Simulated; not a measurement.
A trial cell of Zn2SiN, before relaxation:

```
Zn Si N
1.0
     3.17710    0.00000    0.00000
     0.00000    3.17710    0.00000
     0.00000    0.00000    4.39467
Zn Si N
2 1 1
Direct
  0.00000 0.00000 0.50000
  0.50000 0.50000 0.00000
  0.00000 0.00000 0.00000
  0.50000 0.50000 0.50000
```

Method: DFT PBE, scalar-relativistic, plane waves, PAW. Cutoff 420 eV, Gaussian smearing, Γ-centred meshes. Cell and atoms relax first on a coarse mesh and then on a finer one. In between, the cell is made exact in the group found at 0.06 Å. In metals the finer mesh still leaves noise of several meV/atom or more. The steps can't lower the symmetry of their start. No spin polarisation in the relaxation; trial moments died out in a coarse test.

A guess keeps its type if space group and coordination stay and the shape of the cell changes little (axis ratios within about 15 %, angles within 6°); the volume may change.

**Question.** Does it keep its structure type, or change into something else?

**Answer.** It keeps its type. The symmetry stays P4/mmm (No. 123). The volume per atom grows by 25.6 %, from 11.1 to 13.9 Å³. The shortest distance goes from 2.20 Å (Zn–N and Zn–Si) to 2.40 Å (Zn–N and Zn–Si). The ratio c/a of the conventional cell changes by a factor of 1.02. Counting neighbours within 15 % of an atom's shortest distance, the start has N 6, Si 6, Zn 6 and the end N 6, Si 6, Zn 6.

The last run used a 14×14×10 mesh (in the run's order of axes) for its 4-atom cell and Gaussian smearing of 0.10 eV. An odd number of electrons in the primitive cell allows no gap without spin; a larger cell or a magnetic state could open one. A structure relaxed within its symmetry needn't be a true minimum. Another cell of Zn2SiN relaxed alike, in P-4m2, lies 0.50 eV/atom lower, so this cell isn't the stable form at this level.

Wall times with 4 atoms in the input, where recorded: PBE single point (3 runs), 6.9 to 37 s each; PBE cell relaxation (3 runs), 74 s to 7 min each. They ran on one thread of Intel Xeon at 2.5 GHz (Skylake/Cascade Lake). Launch command: `dft run input.yaml --threads 1 --pin off --max-ram 2560MiB --backend cpu --events-out ev --progress --plain --runs-dir out`. The times give a sense of scale, and aren't a controlled comparison. The hosts were shared, so the times are rough. The program was a development build.
